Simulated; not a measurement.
## What DFT gives for MoS$_{2}$

```yaml
crystal:
  lattice:
    - [1.55158, 0.89581, 6.09321]
    - [0.00000, -1.79162, 6.09321]
    - [4.65475, -2.68742, 0.00000]
  atoms:
    - { symbol: S, position: [0.12450, 0.12450, 0.62520] }
    - { symbol: S, position: [0.62450, 0.62450, 0.12520] }
    - { symbol: Mo, position: [0.00000, 0.00000, 0.33330] }
    - { symbol: Mo, position: [0.50000, 0.50000, 0.83330] }
    - { symbol: S, position: [0.37500, 0.37500, 0.20830] }
    - { symbol: S, position: [0.87500, 0.87500, 0.70830] }
```

Single point with r2SCAN, collinear spin. Cutoff 500 eV, PAW datasets, 6×6×4 (shifted by 0, 0, 0.5 steps) k mesh, fermi-dirac filling (width 0.1 eV).

The state carries no moments; the state need not be the lowest.

Stress: The pressure is 13.3 GPa (compression positive), so with the atoms held at these fractions the cell would first expand; the forces are large, so a full relaxation may end otherwise.
Contacts: S–Mo at 2.35 Å: least valence density 0.68 e/Å³ and ELF 0.46 there. Both are smooth PAW fields, read partly inside the augmentation spheres.
Formation energy: -0.92 eV an atom against the elements' usual phases (free molecules for gases, crystals otherwise, with no correction for O₂ or N₂), so it is bound against them; other compounds may still compete. Relaxing would lower it.
Electronic structure: The gap is 1.21 eV, indirect or between spins (the least direct gap found is 1.86 eV).

Origin: a known structure type with other elements, at an estimated volume, so it need not be a known compound.

The run behind this (6 atoms in its input) took 5.6 min of wall time on one thread (processor not recorded). The program was a development build.
